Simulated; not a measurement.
All numbers below come from DFT PBE, scalar-relativistic, plane waves, PAW. Settings: cutoff 420 eV, Γ-centred meshes spaced at most about 0.3 Å⁻¹, and about 0.25 Å⁻¹ or finer for metals (2π included), Gaussian smearing. No spin polarisation.

All energies are static (0 K, no zero-point motion).

Two relaxed structures of Si₃B:

1.

```cif
data_structure
_symmetry_space_group_name_H-M 'P-4m2'
_symmetry_Int_Tables_number 115
_cell_length_a 3.4269
_cell_length_b 3.4269
_cell_length_c 5.4511
_cell_angle_alpha 90.000
_cell_angle_beta 90.000
_cell_angle_gamma 90.000
_cell_volume 64.02
loop_
_atom_site_label
_atom_site_type_symbol
_atom_site_symmetry_multiplicity
_atom_site_Wyckoff_symbol
_atom_site_fract_x
_atom_site_fract_y
_atom_site_fract_z
_atom_site_occupancy
Si1 Si 2 g 0.50000 0.00000 0.80449 1
Si2 Si 1 c 0.50000 0.50000 0.50000 1
B1 B 1 a 0.00000 0.00000 0.00000 1
```

2.

```cif
data_structure
_symmetry_space_group_name_H-M 'Pmmn:1'
_symmetry_Int_Tables_number 59
_cell_length_a 3.3838
_cell_length_b 7.2467
_cell_length_c 5.2732
_cell_angle_alpha 90.000
_cell_angle_beta 90.000
_cell_angle_gamma 90.000
_cell_volume 129.31
loop_
_atom_site_label
_atom_site_type_symbol
_atom_site_symmetry_multiplicity
_atom_site_Wyckoff_symbol
_atom_site_fract_x
_atom_site_fract_y
_atom_site_fract_z
_atom_site_occupancy
Si1 Si 4 e 0.50000 0.73405 0.16166 1
Si2 Si 2 b 0.00000 0.50000 0.57335 1
B1 B 2 a 0.50000 0.50000 0.36136 1
```

Question: Which is lower in energy, and by how much?

Answer: Cell 2 is lower, by 23 meV/atom. Cell 1 has Si and B ordered on diamond sites, space group P-4m2 (No. 115), 16.0 Å³/atom and no gap on its mesh; cell 2 has Si and B ordered on diamond sites, space group Pmmn (No. 59), 16.2 Å³/atom and no gap. Cell 1 and cell 2 both hold Si–Si nets. Even the lower one lies +0.16 eV/atom against the reference forms of the elements (uncorrected), so neither is stable at this level. In cell 1, Si on a site of symmetry 2mm has 2 B at 2.02 Å and 2 Si at 2.39 Å; Si on a site of symmetry -4m2 is surrounded by 4 Si at 2.39 Å; B has 4 Si at 2.02 Å. In cell 2, Si on a site of symmetry m has 1 B at 2.00 Å and 3 Si at 2.38–2.41 Å; around Si on a site of symmetry mm2 lie 2 B at 2.03 Å and 2 Si at 2.38 Å; around B lie 4 Si at 2.00–2.03 Å. Both come from invented guesses.

The k mesh leaves some 4 meV/atom of noise in the energy of each metallic cell. Cells relaxed within their symmetry can be saddle points.
